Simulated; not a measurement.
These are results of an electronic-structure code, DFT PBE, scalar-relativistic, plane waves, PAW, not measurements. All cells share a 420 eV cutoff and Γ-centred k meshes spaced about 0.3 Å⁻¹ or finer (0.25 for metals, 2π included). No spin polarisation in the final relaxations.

These are static total energies at zero pressure. All come from trial cells, and lower structures may exist.

Problem. Order these relaxed structures of BC7 by energy, lowest first, with the energy over the lowest of them.
1.

```
CELL_PARAMETERS angstrom
5.04082 0.00000 0.00000
-2.52041 4.36548 0.00000
0.00000 0.00000 3.81404
ATOMIC_POSITIONS crystal
B 0.00000 0.00000 0.00000
C 0.49790 0.99580 0.00000
C 0.65685 0.82843 0.00000
C 0.00420 0.50210 0.00000
C 0.17157 0.82843 0.00000
C 0.17157 0.34315 0.00000
C 0.49790 0.50210 0.00000
C 0.66667 0.33333 0.00000
```

2.

```
CELL_PARAMETERS angstrom
5.04650 0.00000 0.00000
-2.52325 4.37039 0.00000
0.00000 0.00000 8.63074
ATOMIC_POSITIONS crystal
B 0.33333 0.66667 0.00000
B 0.66667 0.33333 0.00000
C 0.83335 0.16665 0.50000
C 0.66671 0.83335 0.50000
C 0.33333 0.66667 0.50000
C 0.83335 0.66671 0.50000
C 0.16665 0.83335 0.50000
C 0.66667 0.33333 0.50000
C 0.33329 0.16665 0.50000
C 0.16665 0.33329 0.50000
C 0.84045 0.68089 0.00000
C 0.68089 0.84045 0.00000
C 0.84045 0.15955 0.00000
C 0.15955 0.31911 0.00000
C 0.31911 0.15955 0.00000
C 0.15955 0.84045 0.00000
```

3.

```
CELL_PARAMETERS angstrom
2.51462 0.00000 0.00000
0.00000 2.51462 0.00000
0.00000 0.00000 7.49999
ATOMIC_POSITIONS crystal
B 0.00000 0.00000 0.00000
C 0.50000 0.50000 0.25852
C 0.50000 0.00000 0.38111
C 0.50000 0.50000 0.74148
C 0.00000 0.50000 0.61889
C 0.50000 0.00000 0.85694
C 0.00000 0.00000 0.50000
C 0.00000 0.50000 0.14306
```

4.

```
CELL_PARAMETERS angstrom
3.61972 0.00000 0.00000
0.00000 3.61972 0.00000
0.00000 0.00000 3.61972
ATOMIC_POSITIONS crystal
B 0.00000 0.00000 0.00000
C 0.50000 0.50000 0.00000
C 0.74521 0.25479 0.74521
C 0.25479 0.74521 0.74521
C 0.00000 0.50000 0.50000
C 0.25479 0.25479 0.25479
C 0.74521 0.74521 0.25479
C 0.50000 0.00000 0.50000
```

Solution. 2 (0 meV/atom), 1 (31 meV/atom), 3 (66 meV/atom), 4 (138 meV/atom). Forms: 2 P6/mmm; 1 P-6m2; 3 B and C ordered on diamond sites, P-4m2; 4 B and C ordered on diamond sites, P-43m. Counting C atoms around B (those within 1.25 times the shortest such distance or 1.15 times the sum of covalent radii, 1.27 where that leaves under three): cell 2 has B 3; cell 1 has B 3; cell 3 has B 4; cell 4 has B 4. Cell 2 holds C–C nets (shortest 1.39 Å); cell 1 holds C–C nets (shortest 1.42 Å); cell 3 holds C–C nets (shortest 1.53 Å); cell 4 holds C–C bonds in all directions (shortest 1.56 Å). Even the lowest lies +0.13 eV/atom against the elements.

No dispersion correction is applied, so the spacing and binding between layers, chains or molecules are poorly described (P6/mmm, P-6m2), and this can change margins and order among such cells. The zero gap of P6/mmm may come from the functional, which often closes small gaps, or the cell may be a true semimetal. In P-6m2, P-4m2, P-43m an odd number of electrons in the primitive cell allows no gap without spin; a larger cell or a magnetic state could open one. With atoms moved at random, P-6m2 came back. The P6/mmm cell has imaginary phonons, to 69i cm⁻¹ on its k mesh, which in a cell without a gap can be an artefact. Without a clear test, and held by symmetry: P-4m2 and P-43m. Some candidate types were left out of the draw beforehand, so a known form may be missing.

Run times: 8 of the runs behind this (PBE cell relaxation; inputs of 8 to 16 atoms) took 11 to 55 s of wall time each (median 19 s), on one thread of Arm Neoverse V2. Launch command: `dft run input.yaml --threads 1 --pin off --max-ram 2560MiB --backend cpu --events-out ev --progress --plain --runs-dir out`. The hosts were shared, and the program was a development build.
